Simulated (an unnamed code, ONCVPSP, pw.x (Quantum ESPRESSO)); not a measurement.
Equation-of-state test of one ONCV potential (Ta (Z = 73))

Ta, optimised norm-conserving Vanderbilt (ONCV), made with ONCVPSP 4.0.1.1 (patched build) (PBE, scalar-relativistic). Core [Xe] 4f14, reference 5d3 6s1 6p1. Waves: 6s: rc 3.00 bohr, ncon 4, nbas 7, qcut 2.4 1/bohr, 2 projectors, debl 1.9 Ha; 6p: rc 3.45 bohr, ncon 4, nbas 8, qcut 2.3 1/bohr, 2 projectors, debl 2.5 Ha; 5d: rc 2.10 bohr, ncon 5, nbas 10, qcut 8.3 1/bohr, 2 projectors, debl 1.3 Ha. Local part: polynomial inside 1.70 bohr (lpopt 5, dvloc0 3 Ha). Core correction: Teter function, fcfact 5.25, rcfact 1.3.

Atomic tests: cutoffs needed: 13 Ha and 16 Ha (the cutoffs (Ha) at which the residual kinetic energy of the hardest occupied pseudo-wave falls to 1 and 0.1 mHa per electron); ghost test: no bound ghost flagged; GHOST(+) flagged for s at 25.4 eV, p at 70.8 eV; largest excitation error: -37 meV (all-electron minus pseudo) for 5d3 6s0 6p0, out of 4 test configurations.

Crystal test: sc Ta in pw.x 7.5, no spin, 12³ k-points, Fermi–Dirac smearing 0.01 Ry, cutoffs 50/200 Ry. The reference is all-electron LAPW (unnamed code) with the same functional, mesh and smearing; V0 and B0 come from Birch–Murnaghan fits to the pressures at five volumes. Errors are pseudo minus all-electron; Δ is the rms difference of the E(V) curves that follow from these fits, minima aligned, over ±6 % about the mean V0. Mesh and smearing are coarse, so the numbers serve the comparison and aren't converged zero-temperature values; the lattice is a test structure that the element need not adopt.

All-electron: a0 = 2.742 Å (V0 = 20.63 Å³/atom), B0 = 143.1 GPa.

Problem. How far does the potential miss the all-electron equation of state?

Solution. mean pressure error (GPa): -3.35; a0 (Å): 2.721; a0 error (%): -0.77; B0 error (%): -2.7; Δ (meV/atom): 14.8. The largest radius (3.45 bohr) exceeds half the bond length (2.58 bohr), so the spheres overlap, which is one possible source of error among others. This is a poor potential for the solid. The generator flags a localised state at positive energy (s at 25 eV).

| V (Å³/atom) | P all-electron (GPa) | P pseudo (GPa) |
| --- | --- | --- |
| 19.357 | 10.29 | 6.04 |
| 19.867 | 5.78 | 2.05 |
| 20.376 | 1.79 | -1.50 |
| 20.885 | -1.75 | -4.66 |
| 21.395 | -4.87 | -7.47 |

Problem. At the middle volume, how do free energy and pressure move when the wave cutoff is lowered (ecutrho kept at four times it)?

Solution.

```json
{"cutoff (Ry)": "22", "shift of F (meV/atom)": "+300.8", "shift of P (GPa)": "-10.08"}
{"cutoff (Ry)": "30", "shift of F (meV/atom)": "+16.2", "shift of P (GPa)": "-1.00"}
{"cutoff (Ry)": "40", "shift of F (meV/atom)": "+0.3", "shift of P (GPa)": "-0.01"}
```

The run at the middle volume (84 k-points, 7 iterations) took about 9.4 s on one core of a shared host (Neoverse-N1, 64 threads, 124 GiB, load 58).
